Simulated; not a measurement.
# Cl started at a second open point in rocksalt RbCl, 65 atoms, charge +1

All numbers come from an electronic-structure code (PAW, plane waves, no spin–orbit coupling) at the single k point (¼, ¼, ¼) without its symmetry partners. The atoms were relaxed with PBEsol in a fixed cell; other functionals are single points on those atoms unless said otherwise. The valence top and gap of the host come from the perfect supercell at Γ, which can miss a band edge that doesn't fold there, PBEsol gap 4.89 eV, HSE06 gap 6.35 eV. The charge correction uses an assumed dielectric constant of 4.9.

Cell: a = 13.093 Å, b = 13.093 Å, c = 13.093 Å, α = 90.00°, β = 90.00°, γ = 90.00°.

Nearest atoms after relaxation, from the placed atom (for vacancies from the middle of the vacant sites): Cl at 2.27 Å, Cl at 2.27 Å, Rb at 3.00 Å, Rb at 3.00 Å.

Chemical potentials μ are those of reference phases of the elements at zero temperature by the same functional (the usual solids, diamond for C, grey Sn, and the molecules H2, N2, O2, F2, Cl2, Br2 and S8).

```csv
functional,E(defect) − E(host) − Σ nμ + q·E_VBM (eV),monopole (eV),alignment (eV),formation energy at E_F = VBM (eV),moment (μB),"wall time, shared host"
PBEsol,-0.53,0.32,0.04,-0.17,0 (no spin),10 s on NVIDIA GB300 (relaxation)
HSE06,-0.71,0.32,0.04,-0.35,0 (no spin),42 s on NVIDIA GB300
```

(1) How does the monopole term follow by hand for this cubic cell?

HSE06 one-electron levels near the gap (the ten most localised at most), from the host's valence top, not corrected for the charge's images:

```csv
level (eV),spin,filling,atoms sharing it,element of the atom with most weight
-0.02,both,2.00,18.2,Cl
-0.01,both,2.00,15.5,Cl
0.00,both,2.00,15.7,Cl
0.01,both,2.00,16.2,Cl
0.02,both,2.00,15.1,Cl
0.03,both,2.00,15.1,Cl
0.03,both,2.00,19.3,Cl
0.07,both,2.00,17.1,Cl
0.08,both,2.00,18.2,Cl
3.45,both,0.00,3.2,Cl
```

All elements are taken at their own reference at once; growth conditions shift these energies, within the limits that competing phases set.

One k point and a cell of this size can leave errors of several tenths of an eV in such numbers.

Results:

(1) q²·α·e²/(4πε₀)/(2εL) with the Madelung constant α = 2.837 and e²/4πε₀ = 14.40 eV·Å: 1 × 2.837 × 14.40 / (2 × 4.9 × 13.093) = 0.32 eV.
